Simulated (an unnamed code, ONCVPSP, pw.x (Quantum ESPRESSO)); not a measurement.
## From atom to crystal: ONCV potential for Ta (Z = 73)

ONCVPSP 4.0.1.1 (patched build) input, shortened (lines: element, Z, core and valence counts, functional; n l f; lmax; l rc ep ncon nbas qcut; lloc lpopt rc5 dvloc0; l nproj debl; icmod fcfact rcfact), LDA (Perdew-Wang 92), scalar-relativistic:

```
  Ta 73.00   10    4  -001012      upf
    1    0    2.00
    2    0    2.00
    2    1    6.00
    3    0    2.00
    3    1    6.00
    3    2   10.00
    4    0    2.00
    4    1    6.00
    4    2   10.00
    4    3   14.00
    5    0    2.00
    5    1    6.00
    5    2    3.00
    6    0    2.00
    2
    0    1.60    0.00    4    7    6.30
    1    1.80    0.00    5    9    6.50
    2    2.15    0.00    3    8    5.10
    4    5    1.30    0.00
    0    2    3.90
    1    2    2.00
    2    2    1.60
    0    0.00    0.00
```

Crystal test: bcc Ta in pw.x 7.5, no spin, 14³ k-points, Fermi–Dirac smearing 0.01 Ry, cutoffs 90/360 Ry. The reference is all-electron LAPW (unnamed code) with the same functional, mesh and smearing; V0 and B0 come from Birch–Murnaghan fits to the pressures at five volumes. Errors are pseudo minus all-electron; Δ is the rms difference of the E(V) curves that follow from these fits, minima aligned, over ±6 % about the mean V0. Mesh and smearing are coarse, so the numbers serve the comparison and aren't converged zero-temperature values; the lattice is a test structure that the element need not adopt.

| V (Å³/atom) | P all-electron (GPa) | P pseudo (GPa) |
| --- | --- | --- |
| 16.272 | 13.97 | 8.16 |
| 16.700 | 7.30 | 2.06 |
| 17.128 | 1.38 | -3.37 |
| 17.556 | -3.88 | -8.20 |
| 17.984 | -8.54 | -12.49 |

All-electron: a0 = 3.255 Å (V0 = 17.24 Å³/atom), B0 = 217.7 GPa.

Pseudopotential: mean pressure error (GPa): -4.81; a0 (Å): 3.230; a0 error (%): -0.74; B0 error (%): -0.3; Δ (meV/atom): 18.1. This is a poor potential for the solid.

Q: At the middle volume, how do free energy and pressure move when the wave cutoff is lowered (ecutrho kept at four times it)?

A:

```
cutoff (Ry)  shift of F (meV/atom)  shift of P (GPa)
         40                  +49.0             -2.67
         54                  +16.9             -0.02
         72                   +5.6             +0.21
```

The run at the middle volume (104 k-points, 7 iterations) took about 40 s on one core of a shared host (Intel(R) Xeon(R) Platinum 8259CL CPU @ 2.50GHz, 96 threads, 755 GiB, load 70).
